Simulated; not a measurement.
This is a band-structure calculation with the program on AlBAs2 as one 4-atom ordering on the zincblende lattice; the level of theory is PBE. The geometry is the r2SCAN minimum.

```yaml
crystal:
  lattice:
    - [1.8471728545, 1.0664657448, 6.1909918273]
    - [-1.8471728545, 1.0664657448, 6.1909918273]
    - [0.0, -2.1329314895, 6.1909918273]
  atoms:
    - { symbol: B, position: [0.9978569188, -0.0021430812, -0.0021430812] }
    - { symbol: Al, position: [0.499294592, 0.499294592, 0.499294592] }
    - { symbol: As, position: [0.3666943223, 0.3666943223, 0.3666943223] }
    - { symbol: As, position: [0.886154167, 0.886154167, 0.886154167] }
kpoints:
  mp_grid: { grid: [8, 8, 8] }
  band_path:
    path:
      - [[0.0, 0.0, 0.0], [-0.5, -0.5, -0.5], [-0.5, -0.1864492088372, -0.8135507911628]]
      - [[-0.1864492088372, 0.1864492088372, -0.5], [-2.665748915809e-17, -2.665748915809e-17, -0.5], [0.0, 0.0, 0.0], [-7.376822529954e-17, 0.3432246044186, -0.3432246044186]]
      - [[-0.3432246044186, -1.239939712376e-16, -0.6567753955814], [-0.5, -5.331497831619e-17, -0.5], [0.0, 0.0, 0.0]]
    npoints: 10
hamiltonian:
  xc: pbe
scf:
  occupations: { method: fermi_dirac, width: 0.02 }
  n_extra_bands: 5
output:
  forces: true
  stress: true
  eigenvalues: true
```

In the abridged output below, numbers in square brackets stand for lines, or ends of lines, that were taken out.
```
scf.n_extra_bands = 5 over 18 filled bands (N_el = 36.0): the run solves 23 bands
Functional definition: PBE
Crystal: 4 atoms, lattice volume = 73.176 Å³
[1]
[2]
preconditioner: auto → Resta (q_TF=auto, 2.424 Å⁻¹)  ε∞=4.5  [insulator: Δε(μ)=0.591 eV  σ=0.020 eV  ℏωp=17.4 eV]
SCF 1 converged in 6 iterations: F = -10405.728098 eV  dr2 = 3.97e-8
SCF converged after 6 iterations
Free energy (F): -10405.728098 eV
Fermi energy:    8.898151 eV
--- Per-component energies (eV) ---
  E_band       = -495.560728
  E_kinetic    = 275.342994
  E_local      = -3965.053414
  E_nonlocal   = -1317.466724
  E_hartree    = 2140.598422
  E_xc         = -229.402284
  E_vxc        = -224.567570
  E_paw        = -4218.111314
  E_vpaw       = 454.994281
  E_ewald      = -3091.635788
--- Forces (eV/Å), atoms counted from 1 ---
[3]
--- Stress (GPa, compression-positive) ---
        1.716130       0.000000       0.000000
        0.000000       1.716130       0.000000
        0.000000       0.000000       2.120144
  P = ⅓ Tr σ = 1.8508 GPa (18.508 kbar)
--- Band table (eV; the first three rows and the last of 65) ---
  k-point 0: bands = […, 1.0388, 6.6656, 6.6656, 7.8719, 8.5990, 8.5990, 9.1908, 10.9748, 11.4809, 11.4809, …]
  k-point 1: bands = […, 1.1967, 5.4258, 6.3782, 7.1809, 7.6467, 8.1884, 10.1260, 11.0953, 11.7215, 12.0856, …]
  k-point 2: bands = […, 1.5383, 3.8048, 5.1843, 5.8264, 6.8218, 7.4908, 10.2806, 11.2269, 12.2532, 13.1266, …]
  k-point 64: bands = […, 3.2173, 4.4313, 6.7503, 6.7503, 8.2879, 8.2879, 9.4544, 11.6508, 11.9632, 11.9632, …]
```

Problem. Give the withheld lines. They hold the forces, cutoff and plane waves at Γ, the symmetry found.

Solution.
```
[1]
Basis set: ecut = 420 eV, 1425 PW (Γ), FFT grids on a1−a3, a2−a3, a3
[2]
Symmetry: 6 space group operations
Space group: R3m (ITA 160)
[3]
  atom   1  B       0.00000      0.00000      0.07463
  atom   2  Al      0.00000      0.00000    -0.10943
  atom   3  As      0.00000      0.00000    -0.11519
  atom   4  As      0.00000      0.00000      0.15001
```

With PBE the gap is 0.59 eV and direct, at Γ. Edges are sought over the mesh and the listed points. The mean pressure at these positions is +1.85 GPa, compression counted positive. The largest force is 0.15 eV/Å.

Run as `dft run input.yaml --threads 2 --pin off --max-ram 2211MiB --backend cpu --events-out ev --progress --plain --runs-dir out`. Wall time 11 s on 2 threads of Arm Neoverse V1, on a shared host, load about 0.8 per core; peak host memory 0.41 GiB.

The calculation is spin-unpolarised, and the structure need not be a phase that has been made.

Spin-orbit coupling is left out.
